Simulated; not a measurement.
Computed with an electronic-structure code, DFT PBE, scalar-relativistic, plane waves, PAW. All cells share a 420 eV cutoff and Γ-centred k meshes spaced at most about 0.3 Å⁻¹ (about 0.25 or finer for metals, 2π included). Collinear spin in cells that started with moments and kept them past the coarse steps, no spin elsewhere.

These are static total energies at zero pressure.

Two relaxed structures of Ti4NO3:

A. (site moments under 0.1 μB) Space group P4/mmm (No. 123), tetragonal, a = 3.020 Å, c = 8.569 Å. Ti on a site of symmetry 4/mmm is surrounded by 6 O at 2.14 Å; Ti on a site of symmetry 4mm has 1 N at 2.06 Å and 5 O at 2.14–2.23 Å; Ti on a second site of symmetry 4/mmm is surrounded by 4 N at 2.14 Å and 2 O at 2.15 Å; N has 6 Ti at 2.06–2.14 Å; O on a site of symmetry 4mm is surrounded by 6 Ti at 2.14–2.15 Å; 1 more site not described.

B. (site moments under 0.1 μB) Space group P-6m2 (No. 187), hexagonal, a = 2.850 Å, c = 11.151 Å. Ti on its first site has 6 O at 2.15–2.17 Å and 8 Ti at 2.82–2.85 Å; Ti on its second site is surrounded by 3 N at 2.11 Å, 3 O at 2.20 Å, 1 Ti at 2.65 Å and 7 Ti at 2.84–2.85 Å; around N lie 6 Ti at 2.11 Å; around O on a site of symmetry -6m2 lie 6 Ti at 2.17 Å; O on a site of symmetry 3m is surrounded by 6 Ti at 2.15–2.20 Å.

Problem. Which form is favoured at zero pressure, and by what margin per atom?

Solution. B is lower, by 47 meV/atom. A has N and O ordered on rock salt sites, space group P4/mmm (No. 123), 9.8 Å³/atom and no gap on its mesh; B has N and O ordered on tungsten carbide sites, space group P-6m2 (No. 187), 9.8 Å³/atom and no gap. Both come from invented guesses. A third cell relaxed alike, in P-6m2, lies 10 meV/atom below the lower of the two.

Cells relaxed within their symmetry can be saddle points.

The preference for the tungsten carbide arrangement over rock salt probably comes from titanium–titanium bonding. With oxygen as the majority anion, titanium keeps d electrons beyond those needed for bonding to the anions, and trigonal-prismatic stacking lets them occupy metal–metal bonding states. The geometry fits this: B has Ti–Ti contacts of 2.65 to 2.85 Å, against an in-plane separation of 3.020 Å in A, at the same volume per atom. The shortest contact spans the nitrogen layer, where the stronger, more covalent Ti–N bonds draw the metal layers together. The absence of a gap in both forms agrees with partly filled d states.

B is nevertheless not the ground state, since the third cell lies below it; the ranking settles only the choice between A and B. It also runs against experience, as titanium oxynitrides usually crystallise as rock salt. The likely cause is that real samples contain vacancies and disordered anions, which stabilise that lattice and are missing from these fully occupied, ordered cells.

Cost: 3 of the runs behind this (PBE cell relaxation; inputs of 8 atoms) took 8 to 20 min of wall time each, on one thread of Intel Xeon at 2.5 GHz (Skylake/Cascade Lake). Launch command: `dft run input.yaml --threads 1 --pin off --max-ram 2560MiB --backend cpu --events-out ev --progress --plain --runs-dir out`. The hosts were shared with other jobs. The program was a development build.
